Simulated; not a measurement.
A strain series on RbH (rocksalt): uniaxial along z, other directions held

RbH in the rocksalt structure, relaxed with r2SCAN, then strained (uniaxial along z, other directions held; changes of length per length, axes as in the cell below) with the atoms relaxed again within the symmetry that is left. The symmetry is Fm-3m (No. 225, cubic); conventional cell a = 6.004 Å, 27.06 Å³ an atom. Around Rb lie 6 H at 3.00 Å; around H lie 6 Rb at 3.00 Å. (Simulation; spin polarisation is off.)

```
CELL_PARAMETERS angstrom
0.00000 3.00212 3.00212
3.00212 0.00000 3.00212
3.00212 3.00212 0.00000
ATOMIC_POSITIONS crystal
Rb 0.00000 0.00000 0.00000
H 0.50000 0.50000 0.50000
```

Gaps are the least over each mesh (PBE 8×8×8, r2SCAN 8×8×8, HSE06 6×6×6 when unstrained) and the special points, which keep their unstrained names; stress is the change from the unstrained cell, compression positive.

```tsv
strain (%)	gap, PBE (eV)	gap, r2SCAN (eV)	gap, HSE06 (eV)	edges, HSE06	stress along the strain, r2SCAN (GPa)	energy rise, r2SCAN (meV/atom)
-2.46	2.897	3.308	3.899	L	+0.79	1.6
0.0	2.911	3.323	3.907	L	0.00	0.0
+0.5	2.913	3.325	3.908	L	-0.14	0.1
+5.25	2.923	3.335	3.906	L	-1.09	5.3
```

Problem. Estimate the row for a strain of +4.11 %.

Solution.
```tsv
strain (%)	gap, PBE (eV)	gap, r2SCAN (eV)	gap, HSE06 (eV)	edges, HSE06	stress along the strain, r2SCAN (GPa)	energy rise, r2SCAN (meV/atom)
+4.11	2.922	3.334	3.908	L	-0.91	3.4
```

Between zero and the nearest strains the slope of the HSE06 gap against strain is +0.003 eV per percent for negative and +0.002 for positive strain.

The meshes of the hybrids are coarse, so their gaps aren't converged to the digits shown.

Wall times with 2 atoms in the input: PBE single point (5 runs), 1.4 to 3.4 s each; r2SCAN single point (5 runs), 3.7 to 7.8 s each; HSE06 single point (5 runs), 39 s to 1.9 min each. They ran on 2 to 4 threads of AMD EPYC 7R43 (Zen 3) or Arm Neoverse N1 (where recorded). Launch command of the longest: `dft run input.yaml --threads 2 --pin off --max-ram 2211MiB --backend cpu --events-out ev --progress --plain --runs-dir out`. This isn't a like-for-like benchmark. Some hosts were shared, and the program was a development build.
